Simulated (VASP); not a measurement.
# MgSe in VASP: work function with PBE

Aim: the work function of MgSe with PBE.

Everything below comes from runs of VASP 6.6.1. Logs are shortened: lines on timing, memory, paths and dates and some standing lists are left out, and cuts for length are marked.

## Step 1: Starting point

The cell holds a slab with vacuum, 8 atoms: a = 3.886 Å, b = 3.886 Å, c = 22.244 Å, α = 90.00°, β = 90.00°, γ = 90.00°.

The cell was built by a generator and needn't be a form met in nature.

## Step 2: Work function, PBE

INCAR

```
ALGO = Normal ; DIPOL = 0.5 0.5 0.500
EDIFF = 1E-6 ; ENCUT = 230
GGA = PE ; IDIPOL = 3
ISIF = 2 ; ISMEAR = 0
KPAR = 2 ; LASPH = True
LCHARG = True ; LDIPOL = True
LREAL = False ; LVACPOTAV = True
LVHAR = True ; LWAVE = False
NELM = 60 ; PREC = Accurate
SIGMA = 0.03
```

KPOINTS

```
k-points
0
Gamma
  7 7 1
```

POSCAR

```
MgSe                                    
1.0
    3.8863154800      0.0000000000      0.0000000000
    0.0000000000      3.8863154800      0.0000000000
    0.0000000000      0.0000000000     22.2441200000
  Mg              Se            
     4     4
Direct
     0.0000000000000000    0.0000000000000000    0.3224337171360748
     0.5000000000000000    0.5000000000000000    0.4322710215092507
     0.0000000000000000    0.0000000000000000    0.5677289784907494
     0.5000000000000000    0.5000000000000000    0.6775662828639253
     0.5000000000000000    0.5000000000000000    0.3091094135960274
     0.0000000000000000    0.0000000000000000    0.4406931882144063
     0.5000000000000000    0.5000000000000000    0.5593068117855935
     0.0000000000000000    0.0000000000000000    0.6908905864039725
```

Potentials or basis: VASP PAW PBE potentials, release 64 (Mg, Se).

Command:

```sh
$ cat potpaw_PBE.64/Mg/POTCAR potpaw_PBE.64/Se/POTCAR > POTCAR
$ mpirun -np 2 vasp_std > vasp.out
```

OUTCAR:

```text
EDIFF = 1E-6
   ENCUT = 230
   GGA = PE
   ISIF = 2
   ISMEAR = 0
   LASPH = True
   LREAL = False
   NELM = 60
   PREC = Accurate

 ion  position               nearest neighbor table
   1  0.000  0.000  0.322-   6 2.63   5 2.76   5 2.76   5 2.76   5 2.76
   2  0.500  0.500  0.432-   5 2.74   6 2.75   6 2.75   6 2.75   6 2.75   7 2.83
   3  0.000  0.000  0.568-   8 2.74   7 2.75   7 2.75   7 2.75   7 2.75   6 2.83
   4  0.500  0.500  0.678-   7 2.63   8 2.76   8 2.76   8 2.76   8 2.76
   5  0.500  0.500  0.309-   2 2.74   1 2.76   1 2.76   1 2.76   1 2.76
   6  0.000  0.000  0.441-   1 2.63   2 2.75   2 2.75   2 2.75   2 2.75   3 2.83
   7  0.500  0.500  0.559-   4 2.63   3 2.75   3 2.75   3 2.75   3 2.75   2 2.83
   8  0.000  0.000  0.691-   3 2.74   4 2.76   4 2.76   4 2.76   4 2.76

  LATTYP: Found a simple tetragonal cell.
 ALAT       =     3.8863154800
 C/A-ratio  =     5.7237041394

  Lattice vectors:

 A1 = (   3.8863154800,   0.0000000000,   0.0000000000)
 A2 = (   0.0000000000,   3.8863154800,   0.0000000000)
 A3 = (   0.0000000000,   0.0000000000,  22.2441200000)

Analysis of symmetry for initial positions (statically):
=====================================================================
 Subroutine PRICEL returns:
 Original cell was already a primitive cell.

 Routine SETGRP: Setting up the symmetry group for a
 simple tetragonal supercell.

 Subroutine GETGRP returns: Found 16 space group operations
 (whereof  8 operations were pure point group operations)
 out of a pool of 16 trial point group operations.

The static configuration has the point symmetry C_4v.
 The point group associated with its full space group is D_4h.

Analysis of symmetry for dynamics (positions and initial velocities):
=====================================================================
 Subroutine PRICEL returns:
 Original cell was already a primitive cell.

 Routine SETGRP: Setting up the symmetry group for a
 simple tetragonal supercell.

 Subroutine GETGRP returns: Found 16 space group operations
 (whereof  8 operations were pure point group operations)
 out of a pool of 16 trial point group operations.

The dynamic configuration has the point symmetry C_4v.
 The point group associated with its full space group is D_4h.

 Subroutine INISYM returns: Found 16 space group operations
 (whereof  8 operations are pure point group operations),
 and found     1 'primitive' translations

----------------------------------------------------------------------------------------

                                     Primitive cell

  volume of cell :     335.9629

  direct lattice vectors                    reciprocal lattice vectors
     3.886315480  0.000000000  0.000000000     0.257313130  0.000000000  0.000000000
     0.000000000  3.886315480  0.000000000     0.000000000  0.257313130  0.000000000
     0.000000000  0.000000000 22.244120000     0.000000000  0.000000000  0.044955701

  length of vectors
     3.886315480  3.886315480 22.244120000     0.257313130  0.257313130  0.044955701

  position of ions in fractional coordinates (direct lattice)
     0.000000000  0.000000000  0.322433717
     0.500000000  0.500000000  0.432271022
     0.000000000  0.000000000  0.567728978
     0.500000000  0.500000000  0.677566283
     0.500000000  0.500000000  0.309109414
     0.000000000  0.000000000  0.440693188
     0.500000000  0.500000000  0.559306812
     0.000000000  0.000000000  0.690890586

  ion indices of the primitive-cell ions
   primitive index   ion index
                 1           1
                 2           2
                 3           3
                 4           4
                 5           5
                 6           6
                 7           7
                 8           8

----------------------------------------------------------------------------------------

 KPOINTS: k-points

Automatic generation of k-mesh.
 Grid dimensions read from file:
 generate k-points for:    7    7    1

 Generating k-lattice:

  Cartesian coordinates                     Fractional coordinates (reciprocal lattice)
     0.036759019  0.000000000  0.000000000     0.142857143  0.000000000  0.000000000
     0.000000000  0.036759019  0.000000000     0.000000000  0.142857143  0.000000000
     0.000000000  0.000000000  0.044955701     0.000000000  0.000000000  1.000000000

  Length of vectors
     0.036759019  0.036759019  0.044955701

  Shift w.r.t. Gamma in fractional coordinates (k-lattice)
     0.000000000  0.000000000  0.000000000

 Subroutine IBZKPT returns following result:
 ===========================================

 Found     10 irreducible k-points:

 Following reciprocal coordinates:
            Coordinates               Weight
  0.000000  0.000000  0.000000      1.000000
  0.142857  0.000000  0.000000      4.000000
  0.285714  0.000000  0.000000      4.000000
  0.428571  0.000000  0.000000      4.000000
  0.142857  0.142857  0.000000      4.000000
  0.285714  0.142857  0.000000      8.000000
  0.428571  0.142857  0.000000      8.000000
  0.285714  0.285714  0.000000      4.000000
  0.428571  0.285714  0.000000      8.000000
  0.428571  0.428571  0.000000      4.000000
   k-points           NKPTS =     10   k-points in BZ     NKDIM =     10   number of bands    NBANDS=     21
   number of dos      NEDOS =    301   number of ions     NIONS =      8
   total plane-waves  NPLWV =  44800
   dimension x,y,z NGX =    20 NGY =   20 NGZ =  112
   dimension x,y,z NGXF=    40 NGYF=   40 NGZF=  224
   ions per type =               4   4
   NGX,Y,Z   is equivalent  to a cutoff of   8.56,  8.56,  8.37 a.u.
   NGXF,Y,Z  is equivalent  to a cutoff of  17.11, 17.11, 16.74 a.u.
 SYSTEM =  unknown system
   PREC   = accura    normal or accurate (medium, high low for compatibility)
   ISTART =      0    job   : 0-new  1-cont  2-samecut
   ICHARG =      2    charge: 1-file 2-atom 10-const
   ISPIN  =      1    spin polarized calculation?
   LNONCOLLINEAR =      F non collinear calculations
   LSORBIT =      F    spin-orbit coupling
   LASPH  =      T    aspherical Exc in radial PAW
   ENCUT  =  230.0 eV  16.90 Ry    4.11 a.u.   4.81  4.81 27.51*2*pi/ulx,y,z
   NELM   =     60;   NELMIN=  2; NELMDL= -5     # of ELM steps
   EDIFF  = 0.1E-05   stopping-criterion for ELM
   LREAL  =      F    real-space projection
   EDIFFG = 0.1E-04   stopping-criterion for IOM
   NSW    =      0    number of steps for IOM
   IBRION =     -1    ionic relax: 0-MD 1-quasi-New 2-CG
   NFREE  =      0    steps in history (QN), initial steepest desc. (CG)
   ISIF   =      2    stress and relaxation
   ISYM   =      2    0-nonsym 1-usesym 2-fastsym
   POTIM  = 0.5000    time-step for ionic-motion
   TEBEG  =    0.0;   TEEND  =   0.0 temperature during run
   PSTRESS=    0.0 pullay stress
   NELECT =      32.0000    total number of electrons
   NUPDOWN=      -1.0000    fix difference up-down
   EMIN   =  10.00;   EMAX   =-10.00  energy-range for DOS
   EFERMI =   0.00;   METHOD = LEGACY
   ISMEAR =     0;   SIGMA  =   0.03  broadening in eV -4-tet -1-fermi 0-gaus
   EFERMI_NEDOS =   21; number of points for ismear=-14 and -15
   IALGO  =     38    algorithm
   IMIX   =      4    mixing-type and parameters
     AMIX     =   0.40;   BMIX     =  1.00
     AMIX_MAG =   1.60;   BMIX_MAG =  1.00
  volume/ion in A,a.u.               =      42.00       283.40
  Fermi-wavevector in a.u.,A,eV,Ry     =   0.747643  1.412841  7.605253  0.558970
  Thomas-Fermi vector in A             =   1.843746
   LORBIT       =      0    0 simple, 1 ext, 2 COOP (PROOUT), +10 PAW based schemes
   GGA     = PE    functional components
   LHFCALC =     F    Hartree Fock is set to
   AEXX    =    0.0000 exact exchange contribution
   IVDW    =     0    specifies the selected vdW correction
   LEPSILON=     F    determine dielectric tensor
   LRPA    =     F    only Hartree local field effects (RPA)
 non-spin polarized calculation
 Gauss-broadening in eV      SIGMA  =   0.03
  energy-cutoff  :      230.00
  volume of cell :      335.96
 maximum number of plane-waves:      2682
 NGX is ok and might be reduce to    20
   NGX =  9   NGY =  9   NGZ = 55

 dipolmoment           0.000000      0.000000      0.000000 electrons x Angstroem

 number of electron      31.9999975 magnetization

 dipolmoment           0.000000      0.000000     -0.000000 electrons x Angstroem

 Free energy of the ion-electron system (eV)
  ---------------------------------------------------
  ext. energy  EPLUGINS =         0.00000000
  ---------------------------------------------------
  free energy    TOTEN  =       -29.37442070 eV

  energy without entropy =      -29.37442070  energy(sigma->0) =      -29.37442070

 E-fermi :  -1.1363     XC(G=0):  -5.2538

 val. band max:       -1.2959452007   @ k =   0.1429   0.0000   0.0000
 cond. band min:       0.8969431742   @ k =   0.4286   0.4286   0.0000
 fundamental gap:      2.1928883749
 Fermi energy:        -1.1362627884

 k-point     1 :       0.0000    0.0000    0.0000
  band No.  band energies     occupation
      1     -13.7941      2.00000
      2     -13.3215      2.00000
      3     -12.9068      2.00000
      4     -12.6646      2.00000
      5      -4.9560      2.00000
      6      -4.0297      2.00000
[... 13 lines left out ...]
     20       2.3331      0.00000
     21       3.1142      0.00000

 k-point     2 :       0.1429    0.0000    0.0000
  band No.  band energies     occupation
      1     -13.6907      2.00000
      2     -13.2379      2.00000
      3     -12.8442      2.00000
      4     -12.6357      2.00000
      5      -4.8901      2.00000
      6      -4.2837      2.00000
[... 13 lines left out ...]
     20       2.7340      0.00000
     21       3.7350      0.00000

 k-point     3 :       0.2857    0.0000    0.0000
  band No.  band energies     occupation
      1     -13.4137      2.00000
      2     -13.0337      2.00000
      3     -12.7026      2.00000
      4     -12.5949      2.00000
      5      -5.0747      2.00000
      6      -5.0352      2.00000
[... 13 lines left out ...]
     20       3.1683      0.00000
     21       3.9145      0.00000

 k-point     4 :       0.4286    0.0000    0.0000
  band No.  band energies     occupation
      1     -13.0736      2.00000
      2     -12.8888      2.00000
      3     -12.6040      2.00000
      4     -12.6033      2.00000
      5      -5.5826      2.00000
      6      -5.5791      2.00000
[... 13 lines left out ...]
     20       3.6829      0.00000
     21       3.8076      0.00000

 k-point     5 :       0.1429    0.1429    0.0000
  band No.  band energies     occupation
      1     -13.5909      2.00000
      2     -13.1578      2.00000
      3     -12.7831      2.00000
      4     -12.6049      2.00000
      5      -4.8190      2.00000
      6      -4.3613      2.00000
[... 13 lines left out ...]
     20       3.4070      0.00000
     21       3.8906      0.00000

 k-point     6 :       0.2857    0.1429    0.0000
  band No.  band energies     occupation
      1     -13.3253      2.00000
      2     -12.9640      2.00000
      3     -12.6445      2.00000
      4     -12.5554      2.00000
      5      -4.9476      2.00000
      6      -4.9162      2.00000
[... 13 lines left out ...]
     20       3.6894      0.00000
     21       4.1402      0.00000

 k-point     7 :       0.4286    0.1429    0.0000
  band No.  band energies     occupation
      1     -13.0040      2.00000
      2     -12.8326      2.00000
      3     -12.5465      2.00000
      4     -12.5450      2.00000
      5      -5.4362      2.00000
      6      -5.4229      2.00000
[... 13 lines left out ...]
     20       3.4506      0.00000
     21       3.7846      0.00000

 k-point     8 :       0.2857    0.2857    0.0000
  band No.  band energies     occupation
      1     -13.0951      2.00000
      2     -12.8019      2.00000
      3     -12.5107      2.00000
      4     -12.4729      2.00000
      5      -4.7453      2.00000
      6      -4.7240      2.00000
[... 13 lines left out ...]
     20       3.2713      0.00000
     21       4.1002      0.00000

 k-point     9 :       0.4286    0.2857    0.0000
  band No.  band energies     occupation
      1     -12.8319      2.00000
      2     -12.7043      2.00000
      3     -12.4100      2.00000
      4     -12.4070      2.00000
      5      -5.0590      2.00000
      6      -5.0166      2.00000
[... 13 lines left out ...]
     20       2.5909      0.00000
     21       4.0130      0.00000

 k-point    10 :       0.4286    0.4286    0.0000
  band No.  band energies     occupation
      1     -12.6616      2.00000
      2     -12.6128      2.00000
      3     -12.2912      2.00000
      4     -12.2893      2.00000
      5      -4.9803      2.00000
      6      -4.9757      2.00000
[... 13 lines left out ...]
     20       2.1955      0.00000
     21       3.3953      0.00000

------------------------ aborting loop because EDIFF is reached ----------------------------------------

  FORCE on cell =-STRESS in cart. coord.  units (eV):
  Direction    XX          YY          ZZ          XY          YZ          ZX
  --------------------------------------------------------------------------------------
  -------------------------------------------------------------------------------------
  Total       -2.6200248     -2.6200248     -0.2236730      0.0000000     -0.0000000      0.0000000
  in kB      -12.4946658    -12.4946658     -1.0666765      0.0000000     -0.0000000      0.0000000
  external PRESSURE =      -8.6853361 kB  Pullay stress =       0.0000000 kB

 VOLUME and BASIS-vectors are now :
 -----------------------------------------------------------------------------
  energy-cutoff  :      230.00
  volume of cell :      335.96
      direct lattice vectors                 reciprocal lattice vectors
     3.886315480  0.000000000  0.000000000     0.257313130  0.000000000  0.000000000
     0.000000000  3.886315480  0.000000000     0.000000000  0.257313130  0.000000000
     0.000000000  0.000000000 22.244120000     0.000000000  0.000000000  0.044955701

 POSITION                                       TOTAL-FORCE (eV/Angst)
 -----------------------------------------------------------------------------------
      0.00000      0.00000      7.17225         0.000000     -0.000000     -0.004565
      1.94316      1.94316      9.61549         0.000000      0.000000     -0.004093
      0.00000      0.00000     12.62863         0.000000     -0.000000      0.004093
      1.94316      1.94316     15.07187         0.000000      0.000000      0.004565
      1.94316      1.94316      6.87587        -0.000000     -0.000000     -0.002433
      0.00000      0.00000      9.80283         0.000000      0.000000      0.002735
      1.94316      1.94316     12.44129         0.000000      0.000000     -0.002735
      0.00000      0.00000     15.36825         0.000000      0.000000      0.002433
 -----------------------------------------------------------------------------------
    total drift:                                0.000000      0.000000     -0.000000

  FREE ENERGIE OF THE ION-ELECTRON SYSTEM (eV)
  ---------------------------------------------------
  free  energy   TOTEN  =       -29.3744207034 eV

  energy  without entropy=      -29.3744207034  energy(sigma->0) =      -29.37442070

 vacuum level on the upper side and lower side of the slab         4.115         4.115
```

Run time: 36 s. Hardware: 2 MPI ranks of Intel Xeon Platinum 8375C at 2.90GHz (Ice Lake), shared host; peak memory 0.19 GiB.

Results:

```
Free energy                            : -29.3744 eV
Largest force                          : 0.005 eV/Å
Band gap on the k mesh                 : 2.19 eV, indirect (least direct gap 2.27 eV)
Ionisation potential of the upper face : 5.41 eV
```

Forces in eV/Å, atoms in the order of the input:
```
Mg   0.000  0.000 -0.005
Mg   0.000  0.000 -0.004
Mg   0.000  0.000  0.004
Mg   0.000  0.000  0.005
Se   0.000  0.000 -0.002
Se   0.000  0.000  0.003
Se   0.000  0.000 -0.003
Se   0.000  0.000  0.002
```

Levels at points of the mesh, in eV from the valence-band top:
```csv
k point,band 13,band 14,band 15,band 16,band 17,band 18,band 19,band 20
"(0.00, 0.00, 0.00)",-0.41,-0.41,-0.01,-0.01,2.26,2.27,3.22,3.63
```

Caveat: the cutoff is under 1.25 times the usual one of these potentials, so pressure, stress and relaxed cells hold a basis-set (Pulay) error.
